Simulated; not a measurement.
AgCl, NiAs type, relaxed with r2SCAN, was run under altered settings. All numbers are computed, without spin polarisation but where a row says otherwise.

```
Ag Cl
1.0
     4.00486    0.00000    0.00000
    -2.00243    3.46831    0.00000
     0.00000    0.00000    6.20104
Ag Cl
2 2
Cartesian
  0.0000 0.0000 0.0000
  0.0000 0.0000 3.1005
  0.0000 2.3122 1.5503
  2.0024 1.1561 4.6508
```

The base run's other keys:
```yaml
kpoints:
  mp_grid: { grid: [6, 6, 2] }
hamiltonian:
  xc: hse06
scf:
  occupations: { method: fixed }
  n_extra_bands: 5
```

It takes 12 iterations with 1701 plane waves at 420 eV and 14 k points, and leaves a mean stress of +1.30 GPa. The gap over this mesh is 2.394 eV. It ran on 4 threads of Arm Neoverse N1, with other jobs on the host.

Outcomes, with energy and stress as changes against the base:
```csv
setting,outcome,ΔF (meV/atom),Δ mean stress (GPa),gap on the mesh (eV),iterations,wall time
"PBE hybrid, exx coeff 0.2, omega 0.5 1/Å",converged,–,+0.2,1.620,13,27 s
hamiltonian.xc: cam_b3lyp,converged,–,+1.1,5.311,16,33 s
"PBE hybrid, exx coeff -0.2, omega 0.1 1/Å",refused,–,–,–,–,0.04 s
scf.occupations: cold 0.05,converged,0.0,0.0,2.394,12,26 s
```
A dash marks a value that wasn't obtained or can't be compared. Stress is positive in compression. The base took 26 s. The base's mesh is coarse for a hybrid, so its own values aren't converged.

- PBE hybrid, exx coeff 0.2, omega 0.5 1/Å. That is 20 % exact exchange, screened with ω = 0.5 1/Å, against HSE06's 25 % screened at 0.208 1/Å. The mean stress moves by +0.2 GPa and the gap on the mesh by -0.775 eV (to 1.620). Totals of different functionals aren't comparable.
- hamiltonian.xc: cam_b3lyp. The mean stress moves by +1.1 GPa and the gap on the mesh by +2.916 eV (to 5.311). It's another functional on the same cell, so totals aren't comparable.
- PBE hybrid, exx coeff -0.2, omega 0.1 1/Å. It is rejected at once. Error: invalid value for `hamiltonian.xc.exx.coeff`: must be finite and in (0, 1]; got -0.2

Within 1 meV an atom, 0.1 GPa and 0.005 eV of the base stay: scf.occupations: cold 0.05.

Spin-orbit coupling is left out.

The program warns that its thresholds are loose for a hybrid's stress.

The meshes of the hybrids are coarse, so their gaps aren't converged to the digits shown.
